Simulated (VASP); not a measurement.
Runs of VASP 6.6.1 on SiH8N2F6. It takes space group Fm-3m (No. 225, cubic). The conventional cell has a = 8.400 Å, b = 8.400 Å, c = 8.400 Å, α = 90.00°, β = 90.00°, γ = 90.00°. Around Si (site symmetry m-3m) lie 6 F at 1.69 Å. Around F (site symmetry 4mm) lie 1 Si at 1.69 Å. N (site symmetry -43m) is surrounded by 4 H at 1.03 Å. Around H (site symmetry 3m) lie 1 N at 1.03 Å. The cell comes from a database or a generator and needn't be the stable form of this composition.

```tsv
level	potentials or basis	gap on the mesh (eV)	pressure (GPa)	relaxed volume (Å³/atom)	largest force (eV/Å)
PBE	VASP PAW PBE potentials, release 64 (Si, F, N, H)	6.67	0.0	(a)	0.01
r2SCAN	VASP PAW PBE potentials, release 64 (Si, F, N, H)	7.83	0.0	9.29	-
LDA	VASP PAW LDA potentials, release 64 (Si, F, N, H)	(b)	0.0	8.59	0.01
PBE+D3(BJ)	VASP PAW PBE potentials, release 64 (Si, F, N, H)	6.89	0.0	9.49	-
```

Alike in all rows: task relaxation of cell and atoms; no spin polarisation; cell relaxed; k mesh 3 × 3 × 3; cutoff (eV) 600; smearing gaussian 0.05 eV; the mesh is coarse, so values aren't converged.

Estimate the missing entries.

(a) 9.97; (b) 7.19.

Caveats: all runs use coarse meshes; an odd mesh through Γ misses points on the zone boundary, where band edges often lie; the PAW data sets were made with another functional, which shifts forces and pressure a little (some runs).

Not every run made on this cell is shown here.

Wall-clock times with 17 atoms in the input: LDA cell relaxation, 2.8 min; PBE+D3(BJ) cell relaxation, 3.6 min; PBE cell relaxation, 3.7 min; r2SCAN cell relaxation, 25 min. They ran on one MPI rank of various AMD EPYC and Intel Xeon processors. Launch command: `mpirun -np 1 vasp_std > vasp.out`. Each time covers all that its run computed. The hosts were shared with other jobs, which can slow a run.
